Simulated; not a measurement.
This guess for B3C4 is about to be relaxed.

```cif
data_structure
_symmetry_space_group_name_H-M 'P 1'
_symmetry_Int_Tables_number 1
_cell_length_a 16.9242
_cell_length_b 16.9242
_cell_length_c 16.9242
_cell_angle_alpha 10.014
_cell_angle_beta 10.014
_cell_angle_gamma 10.014
_cell_volume 127.26
loop_
_atom_site_label
_atom_site_type_symbol
_atom_site_fract_x
_atom_site_fract_y
_atom_site_fract_z
_atom_site_occupancy
B1 B 0.12500 0.12500 0.12500 1
B2 B 0.69643 0.69643 0.69643 1
B3 B 0.41071 0.41071 0.41071 1
B4 B 0.87500 0.87500 0.87500 1
B5 B 0.30357 0.30357 0.30357 1
B6 B 0.58929 0.58929 0.58929 1
C1 C 0.16071 0.16071 0.16071 1
C2 C 0.01786 0.01786 0.01786 1
C3 C 0.98214 0.98214 0.98214 1
C4 C 0.73214 0.73214 0.73214 1
C5 C 0.44643 0.44643 0.44643 1
C6 C 0.83929 0.83929 0.83929 1
C7 C 0.26786 0.26786 0.26786 1
C8 C 0.55357 0.55357 0.55357 1
```

Level of theory: DFT PBE, scalar-relativistic, plane waves, PAW. Cutoff 420 eV, Gaussian smearing, Γ-centred meshes. Cell and atoms relax first on a coarse mesh, the cell is then made exact in the group found at 0.06 to 0.08 Å, and last on a converged mesh; the steps can't lower the symmetry of their start. No spin polarisation.

A guess keeps its type if space group and coordination stay and the shape of the cell changes little (axis ratios within about 15 %, angles within 6°); the volume may change.

Question: Will the relaxed cell still be of the starting type?

Answer: It doesn't keep its type. The symmetry stays R-3m (No. 166). The volume per atom shrinks by 10.5 %, from 9.1 to 8.1 Å³. The shortest distance goes from 1.80 Å (B–C and C–C) to 1.40 Å (C–C). The ratio c/a of the conventional cell changes by a factor of 1.28. Counting neighbours within 15 % of an atom's shortest distance, the start has B 4, C 4 and the end B 3/4, C 1/3/4. In detail, at the end B on its first site is surrounded by 3 C at 1.52 Å; around B on its second site lie 1 C at 1.56 Å and 3 C at 1.68 Å; C on its first site has 3 C at 1.51 Å; 4 more sites not described.

```cif
data_structure
_symmetry_space_group_name_H-M 'R-3m:H'
_symmetry_Int_Tables_number 166
_cell_length_a 2.6209
_cell_length_b 2.6209
_cell_length_c 57.4550
_cell_angle_alpha 90.000
_cell_angle_beta 90.000
_cell_angle_gamma 120.000
_cell_volume 341.78
loop_
_atom_site_label
_atom_site_type_symbol
_atom_site_symmetry_multiplicity
_atom_site_Wyckoff_symbol
_atom_site_fract_x
_atom_site_fract_y
_atom_site_fract_z
_atom_site_occupancy
B1 B 6 c 0.33333 0.66667 0.76286 1
B2 B 6 c 0.00000 0.00000 0.69169 1
B3 B 6 c 0.66667 0.33333 0.73086 1
C1 C 6 c 0.33333 0.66667 0.83333 1
C2 C 6 c 0.33333 0.66667 0.67887 1
C3 C 6 c 0.00000 0.00000 0.71880 1
C4 C 6 c 0.66667 0.33333 0.75997 1
```

Formation energies are uncorrected and refer to the elements' standard structures at the same level.

Question: At what energy does it end?

Answer: +0.30 eV/atom. The separate elements lie lower, so it is unstable against them.

The last run used a 12×12×12 mesh for its 14-atom cell and Gaussian smearing of 0.10 eV. Weakly bound directions are ill-defined at this level, which has no dispersion term. The reference form of C is held partly by dispersion forces, which this level lacks. A structure relaxed within its symmetry needn't be a true minimum.

In counts of neighbours, a slash parts the counts of unlike sites.

Wall times with 14 atoms in the input, where recorded: PBE single point (2 runs), 27 to 29 s each; PBE cell relaxation (3 runs), 1.7 to 25 min each. They ran on one thread of Intel Xeon at 2.7 GHz. Launch command: `dft run input.yaml --threads 1 --pin off --max-ram 2560MiB --backend cpu --events-out ev --progress --plain --runs-dir out`. The times give a sense of scale, and aren't a controlled comparison. The hosts were shared, and the program was a development build.
